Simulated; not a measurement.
Method: DFT PBE, scalar-relativistic, plane waves, PAW. Settings: cutoff 420 eV, Γ-centred meshes spaced at most about 0.3 Å⁻¹, and about 0.25 Å⁻¹ or finer for metals (2π included), Gaussian smearing. No spin polarisation.

All energies are static (0 K, no zero-point motion).

Task: Order these relaxed structures of Hf3Cl by energy, lowest first, with the energy over the lowest of them.
A.

```
CELL_PARAMETERS angstrom
4.96640 0.00000 0.00000
-2.48320 4.30103 0.00000
0.00000 0.00000 4.61701
ATOMIC_POSITIONS crystal
Hf 0.00000 0.00000 0.50000
Hf 0.33333 0.66667 0.00000
Hf 0.66667 0.33333 0.00000
Cl 0.00000 0.00000 0.00000
```

B.

```
CELL_PARAMETERS angstrom
4.75620 0.00000 0.00000
0.00000 4.75620 0.00000
0.00000 0.00000 4.75620
ATOMIC_POSITIONS crystal
Hf 0.50000 0.00000 0.00000
Hf 0.00000 0.50000 0.00000
Hf 0.00000 0.00000 0.50000
Cl 0.00000 0.00000 0.00000
```

C.

```
CELL_PARAMETERS angstrom
0.00000 3.50595 3.50595
3.50595 0.00000 3.50595
3.50595 3.50595 0.00000
ATOMIC_POSITIONS crystal
Hf 0.25000 0.25000 0.25000
Hf 0.75000 0.75000 0.75000
Hf 0.50000 0.50000 0.50000
Cl 0.00000 0.00000 0.00000
```

Result: C (0 meV/atom), A (279 meV/atom), B (384 meV/atom). Forms: C BiF3 (D0_3) type, Fm-3m; A P6/mmm; B anti-ReO3 type, Pm-3m. Counting Hf atoms around Cl (those within 1.25 times the shortest such distance or 1.15 times the sum of covalent radii; a plus sign parts nearer from farther groups): C has Cl 8+6; A has Cl 2+6; B has Cl 6. All come from invented guesses. Even the lowest of the cells shown lies +0.51 eV/atom against the elements.

Spin–orbit coupling, which can matter for Hf, is left out. In Fm-3m, P6/mmm, Pm-3m an odd number of electrons in the primitive cell allows no gap without spin; a larger cell or a magnetic state could open one. A magnetic state wasn't ruled out in cells without spin, among them Fm-3m, P6/mmm, Pm-3m. Cells relaxed within their symmetry can be saddle points. Some structure types and database cells were kept out of the candidates from the start, so a known form may be missing.
